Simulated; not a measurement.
All numbers below come from an electronic-structure code, DFT PBE, scalar-relativistic, plane waves, PAW. All cells share a 420 eV cutoff and Γ-centred k meshes spaced about 0.3 Å⁻¹ or finer (0.25 for metals, 2π included). No spin polarisation in the final relaxations.

Temperature and zero-point effects are left out. All come from trial cells, and lower structures may exist.

Question: Which of these relaxed structures of Sn₃As is the lowest in energy?
A. Space group R-3m (No. 166), trigonal, a = 4.094 Å, c = 22.430 Å. Around Sn on a site of symmetry 3m lie 3 As at 2.90 Å and 3 Sn at 3.14 Å; around Sn on a site of symmetry -3m lie 6 Sn at 3.14 Å; As has 6 Sn at 2.90 Å.
B. Space group R-3c (No. 167), trigonal, a = 7.047 Å, c = 15.344 Å. Sn has 2 As at 2.90 Å, 4 Sn at 3.28–3.29 Å and 4 Sn at 3.65 Å; around As lie 6 Sn at 2.90 Å.
C. Space group Im-3m (No. 229), cubic, a = 6.007 Å. Sn has 2 As at 3.00 Å and 4 Sn at 3.00 Å; As is surrounded by 6 Sn at 3.00 Å.
D. Space group P6_3/mmc (No. 194), hexagonal, a = 6.667 Å, c = 5.319 Å. Around Sn lie 8 Sn at 3.25–3.41 Å and 4 As at 3.26–3.33 Å; As is surrounded by 12 Sn at 3.26–3.33 Å.

Answer: A. It has space group R-3m (No. 166); the next, C, with space group Im-3m (No. 229), lies 27 meV/atom higher. Counting Sn atoms around As (those within 1.25 times the shortest such distance or 1.15 times the sum of covalent radii), the lowest and the next both have As 6.

In R-3m, Im-3m an odd number of electrons in the primitive cell allows no gap without spin; a larger cell or a magnetic state could open one. A magnetic state wasn't ruled out in cells without spin, among them R-3m, Im-3m. With atoms moved at random, R-3m came back. Without a clear test, and held by symmetry: Im-3m, R-3c and P6_3/mmc. Some structure types and database cells were kept out of the candidates from the start, so a known form may be missing.

Run times: 8 of the runs behind this (PBE cell relaxation; inputs of 4 to 8 atoms) took 25 s to 8.1 min of wall time each (median 2.1 min), on one thread of Intel Xeon at 2.5 GHz (Skylake/Cascade Lake). Launch command: `dft run input.yaml --threads 1 --pin off --max-ram 2560MiB --backend cpu --events-out ev --progress --plain --runs-dir out`. The hosts were shared, so the times are rough. The program was a development build.
